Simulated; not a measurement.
These are results of DFT PBE, scalar-relativistic, plane waves, PAW, not measurements. Settings: cutoff 420 eV, Γ-centred meshes spaced at most about 0.3 Å⁻¹, and about 0.25 Å⁻¹ or finer for metals (2π included), Gaussian smearing. Spin is collinear in cells that carry moments; the others ran without spin or lost their moments.

These are static total energies at zero pressure.

Compare these two cells of MgNi₂Se₃, each relaxed at this level.

A. (opposed moments near 0.7 μB on the magnetic atoms; signs in the order of the file 0 + − 0 0 0)

```xyz
6
Lattice="3.6928 0.0000 0.0000 -1.8464 3.1980 0.0000 0.0000 0.0000 8.8501" Properties=species:S:1:pos:R:3 pbc="T T T"
Mg    0.0000    0.0000    0.0000
Ni    1.8464    1.0660    2.9926
Ni    0.0000    2.1320    5.8575
Se    0.0000    2.1320    1.7093
Se    0.0000    0.0000    4.4250
Se    1.8464    1.0660    7.1408
```

B. (no moments)

```xyz
12
Lattice="3.7837 0.0000 0.0000 -1.8918 3.2767 0.0000 0.0000 0.0000 16.7331" Properties=species:S:1:pos:R:3 pbc="T T T"
Mg    0.0000    0.0000    8.3666
Mg    0.0000    0.0000    0.0000
Ni    0.0000    0.0000   13.8639
Ni    0.0000    0.0000    2.8692
Ni    0.0000    0.0000    5.4974
Ni    0.0000    0.0000   11.2357
Se    0.0000    2.1845   15.0760
Se    0.0000    2.1845    4.1833
Se    0.0000    2.1845   10.0237
Se    1.8918    1.0922    1.6571
Se    1.8918    1.0922    6.7094
Se    1.8918    1.0922   12.5498
```

Question: Which form is favoured at zero pressure, and by what margin per atom?

Answer: B is lower, by 46 meV/atom. A has Mg and Ni ordered on rock salt sites, space group P-3m1 (No. 164), 17.4 Å³/atom and no gap on its mesh; B has Mg and Ni ordered on nickel arsenide sites, space group P6_3/mmc (No. 194), 17.3 Å³/atom and no gap. Counting Se atoms around Mg and Ni (those within 1.25 times the shortest such distance or 1.15 times the sum of covalent radii), A and B both have Mg 6, Ni 6. Their magnetic states differ too. Both come from invented guesses. Shaken at random and relaxed again, B came back.

No Hubbard U is applied to the 3d shell of Ni. The magnetic state reached may not be the lowest. Cells without such a test can be saddle points. Some structure types and database cells were kept out of the candidates from the start, so a known form may be missing.
